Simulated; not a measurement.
Input

```yaml
crystal:
  lattice:
    - [4.6744457475, 0.0, 0.0]
    - [-2.3372228737, 4.0481887659, 0.0]
    - [0.0, 0.0, 2.5564949446]
  atoms:
    - { symbol: Mo, position: [0.0, 1.0, 1.0] }
    - { symbol: Mo, position: [0.3333333333, 0.6666666667, 0.5] }
    - { symbol: Mo, position: [0.6666666667, 0.3333333333, 0.5] }
hamiltonian:
  xc: blyp
  pseudopotentials:
    kind: paw
    paw:
      Mo: "pseudopotentials/Mo.paw"
basis:
  ecutwfc: 420
  fft_grid_basis: typed
kpoints:
  mp_grid: { grid: [9, 9, 14], shift: [0, 0, 0] }
magnetization:
  spin_polarized: false
scf:
  occupations: { method: fermi_dirac, width: 0.1 }
  lower_state_search: "off"
output:
  stress: true
```

and its output:

```
Engine: dft, aarch64-unknown-linux-gnu
Pseudopotentials: kind: paw
Pseudopotential: Mo, paw, valence charge 14, recommended cutoff 420 eV (normal) 
Functional definition: BLYP
  parameter beta = 0.0042
  parameter a = 0.04918
  parameter b = 0.132
  parameter c = 0.2533
  parameter d = 0.349
  exchange = b88_x(beta = beta)
  correlation = lyp_c(a = a, b = b, c = c, d = d)
Crystal: 3 atoms, lattice volume = 48.377 Å³
Basis set: ecut = 420 eV, 939 PW (Γ), exchange–correlation on 64×64×36 points (8 copies of the dense FFT grid, shifted against one another)
Bands: 26, of which v1, the nominal top of the filled ones, is band 21 counted from 1 (20 counted from 0)
Symmetry: 24 space group operations
Space group: P6/mmm (ITA 191), of the structure as read, at distance tolerance 3.6e-5 Å
k-points: 96 of 1134
Non-local potential: Mo, projectors of the file, l = 0: 3, l = 1: 2, l = 2: 2, l = 3: 1
PAW form: soft (Blöchl's): semilocal exchange-correlation on the pseudo side does not see the compensation charge
PAW frozen core: Mo, regenerated for the run's functional, and the local potential with it (the file was generated under x = pbe(κ = 0.804, μ = 0.2195149727645171), c = pbe(β = 0.06672455060314922))
PAW one-centre angular grid: Mo, 590 points (default); XC on 64 Gauss nodes
Initial density: superposition of atomic densities (neutral atoms: chi_scale 0, normalization atom), corrected by the library's trained network
Initial wavefunctions: pseudopotential atomic-orbital guess
Functional: x = b88, c = lyp
SCF iter   1: F=—  HF=-14906.209623 eV  |F-HF|=—  |Δ(HF+E_count)|=         —  Δρ=1.91e-2  dr2=3.08e-1  ethr=1.77e-3  ⟨swp⟩=5.0  Hψ=9971  notcnv=0
SCF iter   2: F=—  HF=-14906.178246 eV  |F-HF|=—  |Δ(HF+E_count)|=   3.14e-2  Δρ=1.26e-2  dr2=1.58e-1  ethr=7.34e-4  ⟨swp⟩=1.8  Hψ=3410  notcnv=0
SCF iter   3: F=—  HF=-14906.158233 eV  |F-HF|=—  |Δ(HF+E_count)|=   2.00e-2  Δρ=1.89e-3  dr2=1.70e-3  ethr=3.76e-4  ⟨swp⟩=2.1  Hψ=3360  notcnv=0
SCF iter   4: F=—  HF=-14906.157664 eV  |F-HF|=—  |Δ(HF+E_count)|=   5.68e-4  Δρ=4.05e-4  dr2=9.36e-5  ethr=4.05e-6  ⟨swp⟩=2.4  Hψ=4507  notcnv=0
SCF iter   5: F=—  HF=-14906.157703 eV  |F-HF|=—  |Δ(HF+E_count)|=   3.88e-5  Δρ=1.33e-4  dr2=8.39e-6  ethr=2.23e-7  ⟨swp⟩=2.0  Hψ=3413  notcnv=0
SCF iter   6: F=—  HF=-14906.157702 eV  |F-HF|=—  |Δ(HF+E_count)|=   7.99e-7  Δρ=2.76e-5  dr2=3.02e-7  ethr=2.00e-8  ⟨swp⟩=2.5  Hψ=4126  notcnv=0
SCF iter   7: F=-14906.157702 eV  HF=-14906.157702 eV  |F-HF|=2.27e-9  |Δ(HF+E_count)|=   6.08e-8  Δρ=4.69e-6  dr2=6.35e-9  ethr=2.38e-10  ⟨swp⟩=4.0  Hψ=8736  notcnv=0
SCF 1 converged in 7 iterations: F = -14906.157702 eV  dr2 = 6.35e-9
SCF converged after 7 iterations
Free energy (F): -14906.157702 eV
Harris-Foulkes:  -14906.157702 eV  (|F-HF|=2.27e-9)
Internal energy: -14906.031375 eV  (E = F + TS)
E sigma→0 (E₀):  -14906.094539 eV
Entropy (-TS):   -0.126327 eV (-42.109 meV/atom)
Fermi energy:    20.699331 eV
--- Per-component energies (eV) ---
  E_band       = -169.653060
  E_kinetic    = 1327.231410
  E_local      = -2465.024080  (includes V_loc(G=0)·N_el)
  E_nonlocal   = 432.249570
  E_hartree    = 821.015412
  E_xc         = -540.766941
  E_vxc        = -673.871450  (∫ρ·V_xc dr)
  E_paw        = -9654.591961  (= ΣΔE_a)
  E_vpaw       = -432.267199  (= ΣTr[D̂ρ^β])
  E_aug_tail   = 0.000100  (compensation charges beyond the density's cutoff)
  E_ewald      = -4826.410236
  E_core_change = 0.265349  (= ΣΔE_core)
  E_smearing   = -0.126327  (= −TS)
  E_closure    = 0.000000  (closes the sum)
  Σ components = -14906.157702   (vs F -14906.157702, Δ=0.00e0)
--- Stress (GPa, compression-positive) ---
        9.466826       0.000000       0.000000
        0.000000       9.466826       0.000000
        0.000000       0.000000       9.427487
  P = ⅓ Tr σ = 9.4537 GPa (94.537 kbar)
```

Run time: the BLYP equation of state behind this (3 atoms in its input) took 2.8 s of wall time on 2 threads (processor not recorded). The program was a development build.
